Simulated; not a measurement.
## A defect in a wire: Cr wire along [110], 5 atoms a period, Au and Au in place of neighbours Cr and Cr

Wanted: the relaxed defect and the transmission past it, beside the channels of the perfect wire.

Method: DFT PBE, plane waves, PAW; relaxation of a wire's period, in the first sound run; inputs show where later runs differ.

This is a report of a sequence of runs, with most program output left out.

### Step 1. Set-up

The cell holds 5 atoms: 5 Cr. Its edges and angles: a = 9.650 Å, b = 8.815 Å, c = 4.031 Å, α = 90.0°, β = 90.0°, γ = 90.0°. Vacuum lies along a and b. The structure's axis is c.

Structure file:

```cif
data_structure
_symmetry_space_group_name_H-M 'P 1'
_symmetry_Int_Tables_number 1
_cell_length_a 9.6500
_cell_length_b 8.8150
_cell_length_c 4.0305
_cell_angle_alpha 90.000
_cell_angle_beta 90.000
_cell_angle_gamma 90.000
_cell_volume 342.85
loop_
_atom_site_label
_atom_site_type_symbol
_atom_site_fract_x
_atom_site_fract_y
_atom_site_fract_z
_atom_site_occupancy
Cr1 Cr 0.50000 0.38571 0.00000 1
Cr2 Cr 0.35233 0.38571 0.50000 1
Cr3 Cr 0.50000 0.61432 0.50000 1
Cr4 Cr 0.64767 0.38571 0.50000 1
Cr5 Cr 0.64767 0.61432 0.00000 1
```

### Step 2. The relaxed wire

Band widths follow the bond lengths, so the wire is relaxed first. The atoms and the third cell vector are free; the box across stays fixed as vacuum. Moments are seeded so that a magnetic state can form if it lies lower. A Fermi-Dirac smearing is set since the result may be a metal. The pressure printed is a third of the stress's trace over the whole box, vacuum included; only the stress along the axis is relaxed.

Contents of input.yaml:

```yaml
crystal:
  lattice:
    - [9.65, 0.0, 0.0]
    - [0.0, 8.815, 0.0]
    - [0.0, 0.0, 4.0305086528]
  atoms:
    - { symbol: Cr, position: [0.5, 0.385706183, 0.0], spin: 4.0 }
    - { symbol: Cr, position: [0.352331606, 0.385706183, 0.5], spin: 4.0 }
    - { symbol: Cr, position: [0.5, 0.614322669, 0.5], spin: 4.0 }
    - { symbol: Cr, position: [0.647668394, 0.385706183, 0.5], spin: 4.0 }
    - { symbol: Cr, position: [0.647668394, 0.614322669, 0.0], spin: 4.0 }
magnetization:
  spin_polarized: true
kpoints:
  mp_grid: { grid: [1, 1, 20] }
scf:
  occupations: { method: fermi_dirac, width: 0.05 }
hamiltonian:
  xc: pbe
relax:
  cell: { fix: [a, b, alpha, beta, gamma] }
  max_steps: 60
```

On the command line:

```
$ dft run input.yaml --threads 8 --pin off --max-ram 16384MiB --backend cpu --events-out ev --progress --plain --runs-dir out
```

Wall time 3.4 min (8 threads of Arm Neoverse V2, shared host); peak memory 1.5 GiB.

Relaxation path (22 of 27):

```tsv
step	energy less that of the first step (eV)	largest force component (eV/Å)	pressure (GPa)	volume (Å³)
1	0.0000	0.4087	-0.48	342.85
2	-0.0751	0.1775	-0.29	335.03
3	-0.1906	0.4851	-0.01	318.27
5	-0.6256	0.3582	-0.37	284.73
6	-0.9634	0.4090	-0.51	267.99
7	-1.2570	0.1854	-0.54	251.26
8	-1.3047	0.4071	0.79	234.53
10	-1.3649	0.1942	0.12	241.23
11	-1.3601	0.2867	-0.14	239.60
12	-1.3718	0.0597	-0.07	240.43
13	-1.3737	0.0521	-0.03	240.38
15	-1.3783	0.0826	0.03	239.67
16	-1.3828	0.1021	-0.13	239.62
17	-1.3862	0.0830	-0.19	240.06
18	-1.3892	0.0703	-0.08	240.16
20	-1.7336	0.7011	0.42	240.63
21	-1.9052	0.2022	-0.03	243.70
22	-1.9138	0.2622	-0.37	241.39
23	-1.7939	0.5003	-0.23	245.82
25	-1.9256	0.0371	-0.24	242.18
26	-1.9260	0.0067	-0.21	242.15
27*	-1.9193	0.0054	-0.21	242.15
```

Relaxation steps marked * repeat the geometry before them on a plane-wave basis chosen anew for their cell, so energy and pressure can jump there. Other such steps can lie between the rows shown. Relaxation steps 9, 11, 23 were tried and not accepted.

The run keeps the 2 symmetry operations that it works with, so distortions that break them were not tested.

```tsv
cell as run	before	after	change
c (Å)	4.031	2.847	-29.4 %
```

The atoms that moved most (Å, along periodic axes as changes of fractional coordinates times the final cell, across vacuum about the mean position):

```tsv
atom	dx	dy	dz	length
Cr2	-0.956	0.769	0.000	1.227
Cr5	0.852	-0.669	0.000	1.084
Cr1	-0.429	0.315	0.000	0.532
Cr4	0.133	-0.464	0.000	0.483
Cr3	0.400	0.049	0.000	0.403
```

Final coordinates:

```cif
data_structure
_symmetry_space_group_name_H-M 'P 1'
_symmetry_Int_Tables_number 1
_cell_length_a 9.6500
_cell_length_b 8.8150
_cell_length_c 2.8466
_cell_angle_alpha 90.000
_cell_angle_beta 90.000
_cell_angle_gamma 90.000
_cell_volume 242.15
loop_
_atom_site_label
_atom_site_type_symbol
_atom_site_fract_x
_atom_site_fract_y
_atom_site_fract_z
_atom_site_occupancy
Cr1 Cr 0.45553 0.42140 0.00000 1
Cr2 Cr 0.25329 0.47300 0.50000 1
Cr3 Cr 0.54143 0.61993 0.50000 1
Cr4 Cr 0.66143 0.33302 0.50000 1
Cr5 Cr 0.73599 0.53842 0.00000 1
```

This step gave:

| Property | Result |
| --- | --- |
| energy at zero smearing | -16880.0320 eV |
| total moment | 4.918 μB |
| absolute moment | 16.80 μB |
| cell length along the wire | 2.847 Å |

Site moment by atom:

```tsv
atom	site moment (μB)
Cr1	-2.34
Cr2	3.39
Cr3	2.66
Cr4	2.85
Cr5	-2.73
```

The cell's length comes to 2.847 Å with an absolute moment of 16.80 μB a cell. That is -29 % against the start, more than a small adjustment. 6 contacts a cell pass between under 1.1 and over 1.27 times the sum of covalent radii, so the wire has rearranged from the shape that names it.

### Step 3. Bands of the perfect wire

This step: DFT PBE, plane waves, PAW; channels and complex bands of a perfect wire.

At the relaxed period the Bloch states of the perfect wire are found at each energy: those that move forward count the open channels, and those that decay describe how a disturbance dies away inside the wire itself. An energy step of 0.05 eV is too coarse for the program's thermal average, and saves time.

Contents of input.yaml:

```yaml
crystal:
  lattice:
    - [9.65, 0.0, 0.0]
    - [0.0, 8.815, 0.0]
    - [0.0, 0.0, 2.8466497477]
  atoms:
    - { symbol: Cr, position: [0.455529715, 0.421395408, 0.0], spin: -2.34 }
    - { symbol: Cr, position: [0.25329273, 0.472997669, 0.5], spin: 3.39 }
    - { symbol: Cr, position: [0.54142626, 0.619932774, 0.5], spin: 2.66 }
    - { symbol: Cr, position: [0.661428206, 0.333021413, 0.5], spin: 2.85 }
    - { symbol: Cr, position: [0.735991483, 0.538416623, 0.0], spin: -2.73 }
magnetization:
  spin_polarized: true
kpoints:
  mp_grid: { grid: [1, 1, 29] }
scf:
  occupations: { method: fermi_dirac, width: 0.05 }
hamiltonian:
  xc: pbe
output:
  transmission:
    e_range: [-1.5, 1.5]
    de: 0.05
    kmesh: [1, 1]
    reduced_basis: true
    leads: [[0, 0]]
basis:
  ecutwfc: "340 eV"
```

The job ended after 63 s (8 threads; peak memory 2.1 GiB; 6 min of CPU time).

This step gave:

* energy at zero smearing: -16879.8505 eV
* total moment: 4.933 μB
* channels at the energy nearest the Fermi level, spin up: 5
* channels at the energy nearest the Fermi level, spin down: 3
* band gap: 0 eV

Table of open channels of the lead by energy, zero at the Fermi level:

```tsv
energy (eV)	spin up	spin down
-1.50	5	5
-1.40	5	5
-1.30	3	5
-1.20	3	6
-1.10	6	5
-1.00	7	5
-0.90	5	4
-0.80	7	2
-0.65	6	4
-0.55	6	2
-0.45	6	3
-0.35	4	3
-0.25	3	3
-0.15	5	3
-0.05	4	3
0.00	5	3
0.05	5	3
0.15	4	3
0.25	4	2
0.35	3	2
0.45	3	2
0.55	3	2
0.65	3	1
0.80	3	1
0.90	3	2
1.00	3	2
1.10	3	2
1.20	2	3
1.30	2	2
1.40	4	5
1.50	3	3
```

Spin up; the slowest values at each energy, most degenerate partners merged, listed up to 1.5 1/Å. Im kz of the slowest decaying states against energy, zero at the Fermi level:

```tsv
energy (eV)	decay 1 (Å⁻¹)	decay 2 (Å⁻¹)	decay 3 (Å⁻¹)	decay 4 (Å⁻¹)
-1.50	0.0136	0.0625	0.187	0.286
-1.35	0.0141	0.0548	0.115	0.190
-1.20	0.0301	0.0794	0.115	0.135
-1.05	0.0867	0.0937	0.186	0.186
-0.90	0.0800	0.0838	0.148	0.222
-0.75	0.0722	0.185	0.254	0.363
-0.60	0.0195	0.133	0.148	0.173
-0.45	0.0253	0.188	0.296	0.332
-0.30	0.0173	0.0931	0.209	0.333
-0.15	0.129	0.219	0.321	0.334
0.00	0.153	0.239	0.334	0.405
0.15	0.118	0.170	0.260	0.331
0.30	0.182	0.269	0.323	0.375
0.45	0.0857	0.187	0.264	0.309
0.60	0.118	0.187	0.240	0.286
0.75	0.132	0.175	0.182	0.252
0.90	0.0920	0.142	0.196	0.271
1.05	0.0533	0.130	0.132	0.237
1.20	0.0788	0.0881	0.157	0.238
1.35	0.097	0.153	0.237	0.246
1.50	0.0158	0.0601	0.108	0.226
```

Spin down; the slowest values at each energy, most degenerate partners merged, listed up to 1.5 1/Å. Table of Im kz of the slowest decaying states by energy, zero at the Fermi level:

```tsv
energy (eV)	decay 1 (Å⁻¹)	decay 2 (Å⁻¹)	decay 3 (Å⁻¹)	decay 4 (Å⁻¹)
-1.400	0.0522	0.0948	0.274	0.482
-1.200	0.102	0.140	0.487	0.507
-1.000	0.111	0.170	0.225	0.484
-0.800	0.0196	0.149	0.215	0.259
-0.600	0.0516	0.175	0.324	0.339
-0.400	0.133	0.229	0.385	0.395
-0.200	0.173	0.290	0.424	0.432
0.000	0.196	0.318	0.434	0.448
0.200	0.210	0.322	0.414	0.440
0.400	0.0731	0.216	0.301	0.384
0.600	0.0661	0.203	0.245	0.307
0.800	0.0433	0.118	0.191	0.203
1.000	0.141	0.277	0.286	0.287
1.200	0.0762	0.200	0.232	0.325
1.400	0.116	0.130	0.268	0.310
```

At the computed energy nearest the Fermi level there are 5 spin-up and 3 spin-down channels.

### Step 4. Relaxation of the scattering region

This step: DFT PBE, plane waves, PAW; relaxation of a junction in a wire, ends held.

System of this step: Cr wire along [110], 5 atoms a period, Au and Au in place of neighbours Cr and Cr. The cell holds 35 atoms: 33 Cr and 2 Au. Its edges and angles: a = 9.650 Å, b = 8.815 Å, c = 19.927 Å, α = 90.0°, β = 90.0°, γ = 90.0°. Regions: held atoms, 20 atoms (20 Cr); free atoms, 15 atoms (13 Cr and 2 Au). Vacuum lies along a and b. The structure's axis is c.

15 atoms at the defect are free to relax, while 20 stay where the perfect wire has them, so that the ends still repeat as a lead. The cutoff is set under the files' recommended one to save time.

Contents of input.yaml:

```yaml
crystal:
  lattice:
    - [9.65, 0.0, 0.0]
    - [0.0, 8.815, 0.0]
    - [0.0, 0.0, 19.9265482341]
  atoms:
    - { symbol: Cr, position: [0.455529715, 0.421395408, 0.0], spin: -2.34 }
    - { symbol: Cr, position: [0.25329273, 0.472997669, 0.071428571], spin: 3.39 }
    - { symbol: Cr, position: [0.54142626, 0.619932774, 0.071428571], spin: 2.66 }
    - { symbol: Cr, position: [0.661428206, 0.333021413, 0.071428571], spin: 2.85 }
    - { symbol: Cr, position: [0.735991483, 0.538416623, 0.0], spin: -2.73 }
    - { symbol: Cr, position: [0.455529715, 0.421395408, 0.142857143], spin: -2.34 }
    - { symbol: Cr, position: [0.25329273, 0.472997669, 0.214285714], spin: 3.39 }
    - { symbol: Cr, position: [0.54142626, 0.619932774, 0.214285714], spin: 2.66 }
[... 23 atom lines left out ...]
    - { symbol: Cr, position: [0.25329273, 0.472997669, 0.928571429], spin: 3.39 }
    - { symbol: Cr, position: [0.54142626, 0.619932774, 0.928571429], spin: 2.66 }
    - { symbol: Cr, position: [0.661428206, 0.333021413, 0.928571429], spin: 2.85 }
    - { symbol: Cr, position: [0.735991483, 0.538416623, 0.857142857], spin: -2.73 }
magnetization:
  spin_polarized: true
kpoints:
  mp_grid: { grid: [1, 1, 1] }
scf:
  occupations: { method: fermi_dirac, width: 0.1 }
hamiltonian:
  xc: pbe
relax:
  constraints:
    - { sites: [0, 1, 2, 3, 4, 5, 6, 7, 8, 9, 25, 26, 27, 28, 29, 30, 31, 32, 33, 34] }
  f_tol: 0.07
  max_steps: 30
basis:
  ecutwfc: "340 eV"
```

Wall time 97 s (8 threads); peak memory 2.6 GiB.

Step by step:

```tsv
step	energy less that of the first step (eV)	largest force component (eV/Å)
1	0.0000	5.9051
2	-1.7463	1.4902
3	-2.1259	0.2228
4	-2.1812	0.1907
5	-2.2350	0.2308
6	-2.2738	0.1654
7	-2.2892	0.0680
8	-2.2892	0.0681
9	-2.2964	0.0468
```

The atoms that moved most (Å):

```tsv
atom	dx	dy	dz	length
Cr12	0.266	0.706	-0.044	0.756
Au16	-0.131	-0.522	-0.031	0.539
Cr17	-0.290	-0.220	0.029	0.365
Au13	0.086	0.309	-0.027	0.322
Cr20	0.207	-0.060	0.044	0.219
Cr15	0.172	-0.077	-0.072	0.201
Cr14	0.194	-0.018	-0.022	0.196
Cr22	0.071	0.176	-0.027	0.192
```

This step gave:

```yaml
energy_at_zero_smearing: -137704.2274 eV
total_moment: 33.73 μB
absolute_moment: 114.7 μB
```

Site moment by element, in μB:

```tsv
element	atoms	mean	spread (r.m.s.)	least	largest
Cr	33	0.81	2.79	-3.03	3.80
Au	2	0.04	0.05	-0.01	0.08
```

The atoms farthest from the mean of their element:

```tsv
atom	x, y, z (Å)	site moment (μB)
Cr20	7.31, 4.69, 8.58	-3.03
Cr15	7.27, 4.67, 5.62	-2.95
Cr11	4.40, 3.65, 5.70	-2.76
Cr30	7.10, 4.75, 14.23	-2.73
Cr35	7.10, 4.75, 17.08	-2.72
Cr5	7.10, 4.75, 0.00	-2.72
Cr10	7.10, 4.75, 2.85	-2.72
Cr25	7.11, 4.72, 11.40	-2.70
```

The largest force component on a free atom ends at 0.047 eV/Å, under the limit of 0.07. The first Au ends nearest to Cr at 2.69 Å, Cr at 2.70 Å, Cr at 2.72 Å, Cr at 2.75 Å, Cr at 2.77 Å, Cr at 2.84 Å and Cr at 3.12 Å. 1 atom of the wire itself, hydrogen apart, moved by over 0.45 Å, up to 0.76 Å.

[end of part 1 of 2]

[Logs are printed without paths, hosts, clocks, repeated set-up lines and the standing remarks that a program may print on its own settings, such as how far it seeks lower states.]

[Hosts, paths, dates, database ids (printed as entryN), source tags and the programs' standing remarks are cut or masked in the printed files.]
